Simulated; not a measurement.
Put V2O5 in P-62m (No. 189): V on 2d; O on 2c and 3g. A trial structure of V2O5 was built thus: 5-connected net, bridging atoms on its edges, bridges bent.

The calculation used DFT PBE, scalar-relativistic, plane waves, PAW. Cutoff 420 eV, Γ-centred mesh, Gaussian smearing, no spin polarisation.

Energies over the elements count from the elements' standard structures at the same level (O₂ as a molecule), with no fitted energy shifts.

Task: Give the relaxed lattice parameters and positions.

Result:

Space group P-62m (No. 189). a = 6.068 Å, b = 6.068 Å, c = 3.654 Å, α = 90.00°, β = 90.00°, γ = 120.00°
```tsv
atom	site	symmetry	x	y	z
V	2d	-6..	0.3333	0.6667	0.5000
O	2c	-6..	0.3333	0.6667	0.0000
O	3g	m2m	0.0000	0.5543	0.5000
```

Around V lie 5 O at 1.78–1.83 Å; around O on a site of symmetry -6 lie 2 V at 1.83 Å; O on a site of symmetry m2m has 2 V at 1.78 Å. Another local minimum with the same sites may exist.

Task: Where does its energy lie, and is it a metal?

Result: The formation energy is −2.141 eV/atom and the gap on the 6×6×10 mesh of the 7-atom cell is 0.19 eV.

The last run used Gaussian smearing of 0.01 eV. Kohn–Sham gaps at this level usually fall short of measured ones. No Hubbard U is applied to the 3d shell of V. Trial moments died out on the coarse mesh, so the last step has no spin; another magnetic start might hold. Small gaps are read on the mesh alone, and bands can cross between its points. Symmetry constrained the relaxation, so the result can be a saddle point. Another cell of V2O5 relaxed alike, in Imm2, lies 165 meV/atom lower, so this cell isn't the stable form at this level.

Wall times with 7 atoms in the input, where recorded: PBE single point, 26 s; PBE cell relaxation (4 runs), 12 s to 3.2 min each. They ran on one thread of AMD EPYC 9R45 (Zen 5) or Arm Neoverse V1. Launch command: `dft run input.yaml --threads 1 --pin off --max-ram 2560MiB --backend cpu --events-out ev --progress --plain --runs-dir out`. This isn't a like-for-like benchmark. The hosts were shared with other jobs. The program was a development build.
